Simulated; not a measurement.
All numbers below come from DFT PBE, scalar-relativistic, plane waves, PAW. All cells share a 420 eV cutoff and Γ-centred k meshes spaced about 0.3 Å⁻¹ or finer (0.25 for metals, 2π included). No spin polarisation.

These are static total energies at zero pressure.

Compare these two cells of SnSe2, each relaxed at this level.

A.

```cif
data_structure
_symmetry_space_group_name_H-M 'R-3m:H'
_symmetry_Int_Tables_number 166
_cell_length_a 3.8693
_cell_length_b 3.8693
_cell_length_c 22.0963
_cell_angle_alpha 90.000
_cell_angle_beta 90.000
_cell_angle_gamma 120.000
_cell_volume 286.49
loop_
_atom_site_label
_atom_site_type_symbol
_atom_site_symmetry_multiplicity
_atom_site_Wyckoff_symbol
_atom_site_fract_x
_atom_site_fract_y
_atom_site_fract_z
_atom_site_occupancy
Sn1 Sn 3 a 0.00000 0.00000 0.00000 1
Se1 Se 6 c 0.33333 0.66667 0.92778 1
```

B.

```cif
data_structure
_symmetry_space_group_name_H-M 'P6_3mc'
_symmetry_Int_Tables_number 186
_cell_length_a 3.8714
_cell_length_b 3.8714
_cell_length_c 14.0527
_cell_angle_alpha 90.000
_cell_angle_beta 90.000
_cell_angle_gamma 120.000
_cell_volume 182.40
loop_
_atom_site_label
_atom_site_type_symbol
_atom_site_symmetry_multiplicity
_atom_site_Wyckoff_symbol
_atom_site_fract_x
_atom_site_fract_y
_atom_site_fract_z
_atom_site_occupancy
Sn1 Sn 2 b 0.66667 0.33333 0.99999 1
Se1 Se 2 b 0.33333 0.66667 0.88653 1
Se2 Se 2 a 0.00000 0.00000 0.11348 1
```

Problem. Which is lower in energy, and by how much?

Solution. They are level within the accuracy (under 1 meV/atom apart). A has the cadmium chloride type, space group R-3m (No. 166), 31.8 Å³/atom and a gap of 0.65 eV on its mesh; B has space group P6_3mc (No. 186), 30.4 Å³/atom and a gap of 0.67 eV. In A, Sn is surrounded by 6 Se at 2.75 Å; Se has 3 Sn at 2.75 Å. In B, Sn is surrounded by 6 Se at 2.75 Å; around Se on its first site lie 3 Sn at 2.75 Å; Se on its second site has 3 Sn at 2.75 Å. Both come from trial cells of a structure search. The part of the Crystallography Open Database at hand lists SnSe2 in space group No. 164, which no cell shown has.

No dispersion correction is applied, so the spacing and binding between layers, chains or molecules are poorly described (R-3m, P6_3mc), and this can change margins and order among such cells. Kohn–Sham gaps at this level usually fall short of measured ones. With atoms moved at random, A and B came back.

Timing: of two of the runs behind this (PBE cell relaxation; inputs of 3 to 6 atoms), the shorter took 18 s of wall time and the longer 1.9 min, on one thread of AMD EPYC 9R45 (Zen 5). Launch command: `dft run input.yaml --threads 1 --pin off --max-ram 2560MiB --backend cpu --events-out ev --progress --plain --runs-dir out`. The hosts were shared, so the times are rough. The program was a development build.
